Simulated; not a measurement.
The cell is an ordered 8-atom cell of Al3BP4 on the zincblende lattice (Pmm2); cell and atoms were relaxed with r2SCAN. The symmetry is Pmm2 (No. 25, orthorhombic); a = 3.677 Å, b = 7.443 Å, c = 5.305 Å in the conventional setting, 18.15 Å³ an atom. Around B lie 4 P at 2.01–2.14 Å; around P lie 2 B at 2.14 Å and 2 Al at 2.35 Å; around Al lie 4 P at 2.33–2.35 Å; around P lie 1 B at 2.01 Å and 3 Al at 2.34–2.41 Å; around Al lie 4 P at 2.33–2.41 Å; around P lie 4 Al at 2.33 Å.

4 runs of the program on this cell differ in the functional (and in the settings that go with it). Levels are in eV from each run's valence top; v1 is the last filled band, c1 the first empty one.

Run A, mean stress -0.4 GPa (compression positive):
```
point     v4     v3     v2     v1    c1    c2
    Γ  -0.89  -0.26  -0.25   0.00  2.40  3.00
    X  -2.90  -2.76  -1.63  -1.10  2.38  2.67
    S  -3.15  -2.64  -2.64  -2.32  3.81  4.01
    Y  -1.90  -1.25  -0.28  -0.16  2.84  3.94
```

Run B, mean stress -0.3 GPa (compression positive):
```
point     v4     v3     v2     v1    c1    c2
    Γ  -0.87  -0.26  -0.25   0.00  1.71  2.29
    X  -2.88  -2.73  -1.61  -1.08  1.70  1.99
    S  -3.12  -2.62  -2.61  -2.29  3.11  3.30
    Y  -1.87  -1.24  -0.28  -0.15  2.13  3.24
```

Run C, mean stress 0.0 GPa (compression positive):
```
point     v4     v3     v2     v1    c1    c2
    Γ  -0.82  -0.28  -0.24   0.00  1.29  1.78
    X  -2.77  -2.61  -1.56  -1.02  1.33  1.61
    S  -3.00  -2.52  -2.51  -2.17  2.67  2.90
    Y  -1.77  -1.22  -0.26  -0.15  1.60  2.83
```

Run D, mean stress +1.2 GPa (compression positive):
```
point     v4     v3     v2     v1    c1    c2
    Γ  -0.78  -0.28  -0.23   0.00  1.00  1.52
    X  -2.64  -2.48  -1.49  -0.98  1.04  1.31
    S  -2.88  -2.43  -2.43  -2.09  2.36  2.57
    Y  -1.68  -1.21  -0.26  -0.13  1.35  2.49
```

Q: Match the runs to PBE, r2SCAN, HSE06, PBE0.

A: A is PBE0, B is HSE06, C is r2SCAN, D is PBE. In order of the gap: PBE 1.00, r2SCAN 1.29, HSE06 1.70, PBE0 2.38 eV. The stress vanishes for r2SCAN, which relaxed the cell.

The calculation is spin-unpolarised, and the structure need not be a phase that has been made.

The program warns that its thresholds are loose for a hybrid's stress.

The meshes of the hybrids are coarse, so their gaps aren't converged to the digits shown.

Wall time of the runs with 8 atoms in the input: PBE band structure, 13 s; r2SCAN single point, 18 s; PBE relaxation, 35 s; r2SCAN relaxation, 40 s; HSE06 single point, 61 s; PBE0 single point, 61 s. They ran on 4 threads of Arm Neoverse V1. Launch command: `dft run input.yaml --threads 4 --pin off --max-ram 6451MiB --backend cpu --events-out ev --progress --plain --runs-dir out`. Each time covers all that its run computed. The hosts were shared, and the program was a development build.
